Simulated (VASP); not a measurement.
# CdTe in VASP: one cell, several levels of theory

Aim: gap, levels, forces and stress of CdTe in the zincblende structure, under +1.0 % biaxial strain in the (111) plane, free along [111] at fixed geometry. Runs: PBE, r2SCAN.

Program: VASP 6.6.1. PAW datasets, plane waves. (Simulation; spin polarisation is off.)

### 1 The system as given

The cell comes from an earlier relaxation with r2SCAN in another program, then strained, with the atoms relaxed again.

The symmetry is R3m (No. 160, trigonal); a = 4.685 Å, c = 11.266 Å in the conventional setting, 35.69 Å³ an atom. Around Cd lie 4 Te at 2.84–2.85 Å; around Te lie 4 Cd at 2.84–2.85 Å.

Coordinates:

```cif
data_structure
_symmetry_space_group_name_H-M 'P 1'
_symmetry_Int_Tables_number 1
_cell_length_a 4.6280
_cell_length_b 4.6280
_cell_length_c 4.6280
_cell_angle_alpha 60.816
_cell_angle_beta 60.816
_cell_angle_gamma 60.816
_cell_volume 71.38
loop_
_atom_site_label
_atom_site_type_symbol
_atom_site_fract_x
_atom_site_fract_y
_atom_site_fract_z
_atom_site_occupancy
Cd1 Cd 0.99880 0.99880 0.99880 1
Te1 Te 0.25120 0.25120 0.25120 1
```

### 2 PBE at this geometry

The input, INCAR:

```
ENCUT = 520.000000
SIGMA = 0.020000
EDIFF = 1.00e-07
GGA = PE
PREC = Accurate
IBRION = -1
ISIF = 2
ISMEAR = -1
NBANDS = 16
NELM = 120
NSW = 0
LASPH = .TRUE.
LCHARG = .TRUE.
LELF = .TRUE.
LWAVE = .FALSE.
LREAL = .FALSE.
```

The input, KPOINTS:

```
KPOINTS created by Atomic Simulation Environment
0
Gamma
6 6 6
0 0 0
```

The input, KPOINTS_OPT:

```
special points
6
Reciprocal
0.0000000000 0.0000000000 0.0000000000 1
-0.5000000000 -0.5000000000 0.0000000000 1
-0.3750000000 -0.3750000000 0.2500000000 1
-0.3750000000 0.0000000000 0.3750000000 1
0.0000000000 0.0000000000 0.5000000000 1
-0.5000000000 -0.2500000000 0.2500000000 1
```

The input, POSCAR:

```
Cd Te
 1.0000000000000000
    -0.0403846286000000    3.2723700388000001    3.2723700388000001
     3.2723700388000001   -0.0403846286000000    3.2723700388000001
     3.2723700388000001    3.2723700388000001   -0.0403846286000000
 Cd  Te
   1   1
Cartesian
 -0.0078256816161634 -0.0078256816161634 -0.0078256816161634
  1.6339145438661644  1.6339145438661644  1.6339145438661644
```

Potentials: the recommended PBE PAW datasets, 18 valence electrons in the neutral cell.

Run with:

```bash
mpirun -np 1 vasp_std
```

Standard output, without the iteration lines:

```text
POSCAR found type information on POSCAR CdTe
 POSCAR found :  2 types and       2 ions
 LDA part: xc-table for (Slater+PW92), standard interpolation
 POSCAR, INCAR and KPOINTS ok, starting setup
 FFT: planning ... GRIDC
 FFT: planning ... GRID_SOFT
 FFT: planning ... GRID
 WAVECAR not read
 entering main loop
 Start KPOINTS_OPT (optional k-point list driver)
k-point batch [1-6\6]
```

OSZICAR:

```text
N       E                     dE             d eps       ncg     rms          rms(c)
DAV:   1     0.974840433978E+02    0.97484E+02   -0.82365E+03  1040   0.968E+02
DAV:   2    -0.149782200527E+01   -0.98982E+02   -0.94325E+02  1232   0.232E+02
DAV:   3    -0.500356825371E+01   -0.35057E+01   -0.35003E+01  1256   0.450E+01
DAV:   4    -0.503754434500E+01   -0.33976E-01   -0.33974E-01  1520   0.388E+00
DAV:   5    -0.503764502526E+01   -0.10068E-03   -0.10068E-03  1336   0.189E-01    0.508E+00
DAV:   6    -0.481649730446E+01    0.22115E+00   -0.37477E-01  1192   0.707E+00    0.424E+00
DAV:   7    -0.480109144027E+01    0.15406E-01   -0.10325E-01  1216   0.206E+00    0.166E+00
DAV:   8    -0.480206353579E+01   -0.97210E-03   -0.10127E-02  1152   0.112E+00    0.452E-01
DAV:   9    -0.480241672049E+01   -0.35318E-03   -0.96543E-04  1200   0.312E-01    0.997E-02
DAV:  10    -0.480247554845E+01   -0.58828E-04   -0.10963E-04  1312   0.100E-01    0.556E-02
DAV:  11    -0.480251806585E+01   -0.42517E-04   -0.83128E-05  1168   0.547E-02    0.379E-02
DAV:  12    -0.480251712801E+01    0.93784E-06   -0.32217E-06  1280   0.133E-02    0.221E-02
DAV:  13    -0.480251693483E+01    0.19318E-06   -0.69339E-07  1272   0.382E-03    0.126E-02
DAV:  14    -0.480251703341E+01   -0.98581E-07   -0.78882E-07  1200   0.490E-03
   1 F= -.48025170E+01 E0= -.48025170E+01  d E =-.366485E-08
       N       E                     dE             ncg
DAV:   1     0.122003626864E+04   -0.26762E+04      200
DAV:   2     0.630478231380E+03   -0.58956E+03      232
DAV:   3     0.608760492271E+03   -0.21718E+02      264
DAV:   4     0.608573475234E+03   -0.18702E+00      296
DAV:   5     0.608573086377E+03   -0.38886E-03      264
DAV:   6     0.608573078180E+03   -0.81967E-05      296
DAV:   7     0.608573078129E+03   -0.51364E-07      216
```

The lines after F= are the extra pass for the points of KPOINTS_OPT, at fixed density; their E is not a total energy.

OUTCAR, selected sections:

```text
k-points           NKPTS =     32   k-points in BZ     NKDIM =     32   number of bands    NBANDS=     16

   NELECT =      18.0000    total number of electrons

   dimension x,y,z NGX =    36 NGY =   36 NGZ =   36
   dimension x,y,z NGXF=    72 NGYF=   72 NGZF=   72

  energy-cutoff  :      520.00
  volume of cell :       71.38
      direct lattice vectors                 reciprocal lattice vectors
    -0.040384629  3.272370039  3.272370039    -0.149994678  0.151868907  0.151868907
     3.272370039 -0.040384629  3.272370039     0.151868907 -0.149994678  0.151868907
     3.272370039  3.272370039 -0.040384629     0.151868907  0.151868907 -0.149994678

 k-points in reciprocal lattice and weights: KPOINTS created by Atomic Simulation Env
   0.00000000  0.00000000  0.00000000       0.005
   0.16666667  0.00000000 -0.00000000       0.028
   0.33333333 -0.00000000 -0.00000000       0.028
   0.50000000 -0.00000000 -0.00000000       0.014
   0.16666667  0.16666667 -0.00000000       0.028
   0.33333333  0.16666667 -0.00000000       0.056
   0.50000000  0.16666667 -0.00000000       0.056
  -0.33333333  0.16666667  0.00000000       0.056
[... 24 more k-points ...]

 E-fermi :   2.2684

 k-point     1 :       0.0000    0.0000    0.0000
  band No.  band energies     occupation
      1      -8.9812      2.00000
      2      -6.2095      2.00000
      3      -6.2095      2.00000
      4      -6.2070      2.00000
      5      -5.9825      2.00000
      6      -5.9825      2.00000
      7       1.9004      2.00000
      8       1.9004      2.00000
      9       1.9828      2.00000
     10       2.5536      0.00000
     11       6.5075      0.00000
     12       6.5075      0.00000
     13       6.6691      0.00000
     14       9.3291      0.00000
     15      11.2010      0.00000
     16      11.2010      0.00000

 k-point     2 :       0.1667    0.0000   -0.0000
  band No.  band energies     occupation
      1      -8.8930      2.00000
      2      -6.1932      2.00000
      3      -6.1918      2.00000
      4      -6.1310      2.00000
      5      -5.9838      2.00000
      6      -5.9830      2.00000
      7       0.2296      2.00000
      8       1.6980      2.00000
      9       1.7726      2.00000
     10       3.6794      0.00000
     11       6.6124      0.00000
     12       6.8355      0.00000
     13       6.9545      0.00000
     14      10.3008      0.00000
     15      10.3460      0.00000
     16      10.4498      0.00000

 k-point     3 :       0.3333   -0.0000   -0.0000
  band No.  band energies     occupation
      1      -8.7172      2.00000
      2      -6.1650      2.00000
      3      -6.1645      2.00000
      4      -5.9815      2.00000
      5      -5.9787      2.00000
      6      -5.8820      2.00000
      7      -1.4835      2.00000
      8       1.3555      2.00000
      9       1.4262      2.00000
     10       3.8277      0.00000
     11       7.1556      0.00000
     12       7.1946      0.00000
     13       8.0471      0.00000
     14      10.0203      0.00000
     15      10.6564      0.00000
     16      10.8694      0.00000

 k-point     4 :       0.5000   -0.0000   -0.0000
  band No.  band energies     occupation
      1      -8.6310      2.00000
      2      -6.1545      2.00000
      3      -6.1530      2.00000
      4      -5.9771      2.00000
      5      -5.9731      2.00000
      6      -5.6739      2.00000
      7      -2.2440      2.00000
      8       1.2057      2.00000
      9       1.2746      2.00000
     10       3.7368      0.00000
     11       7.1460      0.00000
     12       7.1680      0.00000
     13       8.9630      0.00000
     14      10.3968      0.00000
     15      11.9630      0.00000
     16      12.2084      0.00000

 k-point     5 :       0.1667    0.1667   -0.0000
  band No.  band energies     occupation
      1      -8.8628      2.00000
      2      -6.1763      2.00000
      3      -6.1760      2.00000
      4      -6.1286      2.00000
      5      -5.9890      2.00000
      6      -5.9759      2.00000
      7       0.2216      2.00000
      8       1.3442      2.00000
      9       1.4200      2.00000
     10       4.2612      0.00000
     11       5.7079      0.00000
     12       7.4096      0.00000
     13       7.4820      0.00000
     14       9.1332      0.00000
     15      11.0070      0.00000
     16      11.4393      0.00000

 k-point     6 :       0.3333    0.1667   -0.0000
  band No.  band energies     occupation
      1      -8.7167      2.00000
      2      -6.1536      2.00000
      3      -6.1451      2.00000
      4      -6.0221      2.00000
      5      -5.9706      2.00000
      6      -5.9045      2.00000
      7      -1.0765      2.00000
      8       0.8826      2.00000
      9       1.0508      2.00000
     10       4.7193      0.00000
     11       5.9390      0.00000
     12       7.6519      0.00000
     13       8.0136      0.00000
     14       9.7155      0.00000
     15      11.6140      0.00000
     16      11.6468      0.00000

 k-point     7 :       0.5000    0.1667   -0.0000
  band No.  band energies     occupation
      1      -8.6039      2.00000
      2      -6.1402      2.00000
      3      -6.1318      2.00000
      4      -5.9968      2.00000
      5      -5.9715      2.00000
      6      -5.6486      2.00000
      7      -2.0597      2.00000
      8       0.4053      2.00000
      9       0.9699      2.00000
     10       4.6737      0.00000
     11       6.6493      0.00000
     12       7.8649      0.00000
     13       8.3617      0.00000
     14      10.6630      0.00000
     15      11.7909      0.00000
     16      12.2246      0.00000

 k-point     8 :      -0.3333    0.1667    0.0000
  band No.  band energies     occupation
      1      -8.6330      2.00000
      2      -6.1445      2.00000
      3      -6.1408      2.00000
      4      -5.9856      2.00000
      5      -5.9834      2.00000
      6      -5.7206      2.00000
      7      -1.8182      2.00000
      8       0.2802      2.00000
      9       1.2362      2.00000
     10       4.7143      0.00000
     11       6.9263      0.00000
     12       7.5738      0.00000
     13       8.1906      0.00000
     14      10.4246      0.00000
     15      10.9863      0.00000
     16      12.0945      0.00000

[... the tables of k-points 9 to 32 left out ...]

  Total        0.2987320      0.2987320      0.2987320      0.1009689      0.1009689      0.1009689
  in kB        6.7051665      6.7051665      6.7051665      2.2662894      2.2662894      2.2662894
  external PRESSURE =       6.7051665 kB  Pullay stress =       0.0000000 kB

 POSITION                                       TOTAL-FORCE (eV/Angst)
 -----------------------------------------------------------------------------------
      6.49653      6.49653      6.49653        -0.001136     -0.001136     -0.001136
      1.63391      1.63391      1.63391         0.001136      0.001136      0.001136
 -----------------------------------------------------------------------------------
    total drift:                                0.000442      0.000442      0.000442

  FREE ENERGIE OF THE ION-ELECTRON SYSTEM (eV)
  ---------------------------------------------------
  free  energy   TOTEN  =        -4.8025170334 eV

  energy  without entropy=       -4.8025170297  energy(sigma->0) =       -4.80251703
```

Run time: 48 s. Hardware: 1 MPI rank of Intel Xeon Platinum 8488C, shared host; peak memory 0.22 GiB.

The levels at the points of KPOINTS_OPT are read from vasprun.xml.

Near the gap, in eV above the top of the last filled band v; c is the band after it:

```csv
point,v−1,v,c,c+1
Γ,-0.08,0.00,0.57,4.52
X,-1.81,-1.71,2.55,2.72
U,-2.38,-1.51,2.79,4.49
K,-2.42,-1.42,2.93,4.31
L,-0.78,-0.71,1.75,5.16
W,-2.20,-2.05,4.02,4.64
```

The PBE gap is 0.57 eV, direct at Γ. The pressure is 0.67 GPa; the forces vanish within 0.01 eV/Å.

Axes a, b and c in the maps are those of this run's conventional cell (a, b, c = 4.685, 4.685, 11.266 Å).

Density in a lattice plane of the grid's cell (edges 4.68 and 11.27 Å, at 0.333 of the third edge), which holds Cd and Te.

Values in e/Å³, 12 rows by 6 columns:
```
 0.15  0.30  0.15  0.03  0.01  0.03
 0.06  0.10  0.06  0.02  0.01  0.02
 0.04  0.05  0.04  0.04  0.05  0.04
 0.12  0.12  0.12  0.32  0.47  0.32
 0.15  0.07  0.16  0.53 -0.47  0.53
 0.06  0.02  0.06  0.31  0.55  0.31
 0.04  0.02  0.04  0.22  0.67  0.22
 0.13  0.11  0.13  1.42  9.60  1.41
 0.16  0.20  0.15  0.23  0.79  0.23
 0.06  0.09  0.06  0.03  0.03  0.03
 0.04  0.07  0.04  0.01  0.01  0.01
 0.13  0.24  0.13  0.03  0.01  0.03
```
Columns run along the first of these edges and rows up along the second, over one cell in 6 and 12 even steps from the bottom left corner. Atoms in the plane (fractional): Cd at (0.67, 0.33), Te at (0.67, 0.58).

ELF in the same plane.

Ten even steps from ' ' (0.00) to '@' (0.87):
```
++******==..      --
**%%%%##==..      --
==**##++::        ..
..::--::            
  ......  ..::--::..
::......--##%%%%##++
--::..::##@@@@@@@@%%
**::..==@@@@##**@@@@
**....==%%@@%%##@@@@
--    ::**@@@@@@@@##
..      ::========--
..........::::::::..
::====--::--    ..::
==####**::--    ::::
**%%%%##--::----::::
++####**--........::
::--==--..        ..
  ......            
..::::....          
--------::        ..
```
Columns run along the first of these edges and rows up along the second, over one cell in 10 and 20 even steps from the bottom left corner. Atoms in the plane (fractional): Cd at (0.67, 0.33), Te at (0.67, 0.58).

Both are smooth fields of the valence electrons: close to the nuclei they are not physical.

Maxima of ELF outside the ion cores: 0.88 in the shell around Te, 1.0 Å from Te.

(Continued in part 2 of 2.)
